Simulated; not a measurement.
**Bands of TlF**

```xyz
4
Lattice="4.4599 0.0000 0.0000 -2.2300 3.8624 0.0000 0.0000 0.0000 6.7691" Properties=species:S:1:pos:R:3 pbc="T T T"
Tl    0.0000    2.5749   -0.0461
Tl    2.2300    1.2875    3.3385
F     0.0000    2.5749    2.5913
F     2.2300    1.2875    5.9758
```

Atom numbers follow the list: Tl1, Tl2, F3, F4.

The structure comes from a relaxation in the same program, started in the wurtzite type, and has space group P6_3mc. Whether it is a known phase or the ground state wasn't checked.

No spin–orbit coupling, which matters for the heavy atoms here.

Level of theory: DFT, PBE, all-electron LAPW, scalar-relativistic.

Sampling and basis: a Γ-centred 10×10×6 k mesh, Fermi–Dirac smearing of 0.08 eV, basis error target 1 meV/atom, no spin polarisation.

Points in fractions of the reciprocal vectors of this cell: Γ (0, 0, 0), M (0.5, 0, 0), K (0.333, 0.333, 0), A (0, 0, 0.5), L (0.5, 0, 0.5), H (0.333, 0.333, 0.5). The path joins them by straight lines in the order Γ–M–K–Γ–A–L–H–A–L; legs that retrace an earlier one aren't tabulated. Energies are in eV from the top of the valence band.

Task: List the levels at L between -5 and 5 eV.

Result: -4.06 (×2), -2.12 (×2), -2.06 (×2), -0.27 (×2), 3.45 (×2).

Task: List the levels at Γ between -5 and 5 eV.

Result: -3.85, -3.68, -2.00 (×2), -1.82 (×2), -1.80, -0.92, 3.71.

Task: List the levels at A between -5 and 5 eV.

Result: -3.80 (×2), -1.91 (×4), -1.27 (×2).

Task: What is the band gap?

Result: 3.38 eV.

Kohn–Sham gaps of semilocal functionals usually fall short of measured ones.

Run time: the run behind this (4 atoms in its input) needed 3 min of wall time on one thread (processor not recorded). The program was a development build.
